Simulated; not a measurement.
**EuS (antiNiAs structure)**

Computed with an electronic-structure code (plane waves, PAW, 420 eV cutoff): PBEsol, scalar-relativistic, collinear spin, 10×10×6 k-mesh, Gaussian smearing of 0.05 eV; PAW files: the program's generated set soft_2.

```
Eu S
1.0
     3.95418    0.00000    0.00000
    -1.97709    3.42442    0.00000
     0.00000    0.00000    6.98214
Eu S
2 2
Cartesian
  0.0000 2.2829 1.7455
  1.9771 1.1415 5.2366
  0.0000 0.0000 0.0000
  0.0000 0.0000 3.4911
```

This is a trial structure: such lanthanide and actinide compounds mostly take the rock-salt structure.

Magnetic state: ferromagnetic, site spin moments Eu 6.68; S -0.06 μB.

Path: Γ–M–K–Γ–A–L–H–A | L–M | H–K, with Γ = (0.000, 0.000, 0.000), M = (0.500, 0.000, 0.000), K = (0.333, 0.333, 0.000), A = (0.000, 0.000, 0.500), L = (0.500, 0.000, 0.500), H = (0.333, 0.333, 0.500) in reciprocal vectors of the calculation's cell.

Bands as a text map, energy in eV from the Fermi level (dashes), each leg drawn with the same width, + spin up, o spin down, # both:
```
  5.57 | oooo ###oo####o##++o  #ooo   o+##oo##+++++ oooo  o########++#ooo##
  5.14 |ooooo##++#####o####ooooo#ooooooo  ooooooooo#+# ooooooo#++++oooooooo
  4.71 |#########ooo######o#####o#oooo##o#++#########o##oo++##########oo###
  4.29 |o#################oo#o###o#ooo###o####ooo##o####oo#################
  3.86 |  ##o#o#######o#o###   o####o##ooo#######oo#o#o##o#########oooo+##o
  3.43 | o o#+##ooo##++o##ooo    #o###ooo+     o#  ## +o##    +####  o####+
  3.00 |o#o###o   #o oo+oo###ooooo##oooo+        ##  #o+ o      +  ##+    o
  2.57 |# #+#o####  o   #++# ##+#######+               o##      o##        
  2.14 |###+ +    ++ o o+o  #####o+#++#          oo   +#++    oo+  ooooo   
  1.71 |o##o+       ++o+ +o##ooo+##+   o       oo  oo o +   oo++        ooo
  1.29 |+#o+        oo+o  +o#+###+    ++ooooooo+++++ o +  oo++     ++++++++
  0.86 |o++o       o +  o o++o +        +++++++     +++   ++oo             
  0.43 |+++ o    oo++  ++o ++++                             ++oo           
  0.00 |+++++####++++++++++++++++++---+++++++++++++++++++-++++++###++++++++
 -0.43 |+++++++++++++++++++++++++++++++++++++++++++++++++++++++++++++++++++
 -0.86 |+   +++++++          +++                              +++++        
 -1.29 |                                                                   
 -1.71 |oo                  ooo                                            
 -2.14 |++##oooooo       o##+++o                                ooo        
 -2.57 |    +####+#######+     +o                              ####     o##
 -3.00 |#####++++#o     oo#############oooooooooooooooo###oo###++++ooo##+  
 -3.43 |+#o###ooo +#o  o+##+#+++++#  +###+++++#######+##+ +###ooooo###ooo  
 -3.86 |  +o+########oo##+ #       # oo#+#####+++++++##oo ##oo#####+#o#++#o
 -4.29 |   +oo#+++######oo#        o#+++#oooooo     o#+++#oo##+++++  ++####
 -4.71 |    ++     o#+ +##        o+     ++++++#####+     ++#o     ####++  
 -5.14 |  oo##oooo#+     +#o    oo+                         ++#oooo        
 -5.57 |oo++  ++++         +ooo#++                             ++++        
 -6.00 |++                  +++                                            
        Γ      M      K      Γ      A      L      H      AL       MH      K
```

Question: By these bands, is it a metal or an insulator, and if it has a gap, where are the band edges on this path?

Answer: A metal: bands cross the Fermi level.

Formal charges Eu²⁺, S²⁻ leave Eu²⁺ with an open 4f⁷ shell. Exchange should fill one spin channel of a half-filled shell and leave an insulator, so a metal points to the functional or the structure. The run still finds no gap: within 0.1 eV of the Fermi level the projected states are 86 % Eu 4f.

Without a U or exact exchange the f states pile up at the Fermi level, so the metal found here may be the functional's error. Scalar-relativistic only: spin–orbit splittings of the heavy atoms' levels are missing. Site moments are of spin, integrated over atomic spheres. No antiparallel order was tried.

Run time: the run behind this (4 atoms in its input, 3 SCF iterations) needed 46 s (wall time) on 4 threads (processor not recorded). The program was a development build.
